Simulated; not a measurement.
Computed with DFT PBE, scalar-relativistic, plane waves, PAW. All cells share a 420 eV cutoff and Γ-centred k meshes spaced about 0.3 Å⁻¹ or finer (0.25 for metals, 2π included). No spin polarisation.

These are static total energies at zero pressure.

Two forms of BRu₄ were relaxed alike.

1.

```xyz
5
Lattice="-3.3416 3.3416 1.3675 3.3416 -3.3416 1.3675 3.3416 3.3416 -1.3675" Properties=species:S:1:pos:R:3 pbc="T T T"
B     0.0000    0.0000    0.0000
Ru    1.5649    3.8658    0.0000
Ru    2.8174    1.5649    0.0000
Ru    0.5242    1.7768    1.3675
Ru    1.7768   -0.5242    1.3675
```

2.

```xyz
5
Lattice="2.8432 -3.9635 0.0000 2.8432 3.9635 0.0000 0.0000 0.0000 2.7963" Properties=species:S:1:pos:R:3 pbc="T T T"
B     2.8432    0.0000    1.3982
Ru    2.8432   -2.0799    1.3982
Ru    1.2817    0.0000    0.0000
Ru    4.4046    0.0000    0.0000
Ru    2.8432    2.0799    1.3982
```

Question: Which form is favoured at zero pressure, and by what margin per atom?

Answer: Cell 1 is lower, by 72 meV/atom. Cell 1 has space group I4/m (No. 87), 12.2 Å³/atom and no gap on its mesh; cell 2 has space group Cmmm (No. 65), 12.6 Å³/atom and no gap. Counting Ru atoms around B (those within 1.25 times the shortest such distance or 1.15 times the sum of covalent radii), cell 1 has B 8 and cell 2 has B 6. The denser one is the lower, and pressure would at first widen the difference. In cell 1, around B lie 8 Ru at 2.30 Å; Ru is surrounded by 2 B at 2.30 Å and 10 Ru at 2.62–2.74 Å. In cell 2, around B lie 6 Ru at 2.08–2.10 Å; around Ru on a site of symmetry m2m lie 1 B at 2.08 Å and 12 Ru at 2.67–2.95 Å; around Ru on a site of symmetry 2mm lie 2 B at 2.10 Å, 7 Ru at 2.56–2.80 Å, 4 Ru at 2.95 Å and 1 Ru at 3.12 Å. Both come from trial cells of a structure search, whose lowest cell (P6_3/mmc, 12.4 Å³/atom) lies 33 meV/atom below the lower of the two.

Trial moments fell under 0.15 μB along the way in I4/m and Cmmm; another start might hold them. With atoms moved at random, cell 1 ended within 5 meV/atom of its own energy, in a cell of lower symmetry. Other cells relaxed within their symmetry can be saddle points. Some structure types and database cells were kept out of the candidates from the start, so a known form may be missing.

Wall times, where recorded: PBE single point (2 runs, 5 atoms), 8.1 to 9 s each; PBE cell relaxation (3 runs, 5 to 10 atoms), 48 to 82 s each. They ran on one thread of Intel Xeon 6975P-C (Granite Rapids). Launch command: `dft run input.yaml --threads 1 --pin off --max-ram 2560MiB --backend cpu --events-out ev --progress --plain --runs-dir out`. Each time covers all that its run computed. The hosts were shared, and the program was a development build.
